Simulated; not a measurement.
Equation of state of magnesium, hcp

All numbers below come from an electronic-structure code, DFT, BLYP, plane waves (420 eV) with PAW, scalar-relativistic. (PAW data from PBE, frozen cores regenerated.)

The cell is scaled uniformly from the relaxed one, with fractional coordinates and shape fixed. Energies are extrapolated to zero smearing, pressures are those at the given smearing. Magnetic state: spin not included.

```
V (Å³/atom)  E − E₀ (meV/atom)  P (GPa)
     20.611               42.1     5.38
     21.548               17.5     3.23
     22.485                4.1     1.48
     23.422                0.0     0.08
     24.359                3.2    -1.05
     25.296               12.3    -1.95
     26.233               26.1    -2.67
```

Task: Fit a third-order Birch-Murnaghan equation.

Result: V₀ = 23.45 Å³/atom, B₀ = 31 GPa, B₀′ = 4.5.

Run times: 7 timed runs behind this (BLYP equation of state; inputs of 2 atoms) took 0.77 to 0.99 s of wall time each (median 0.85 s), on 4 threads (processor not recorded). The program was a development build.
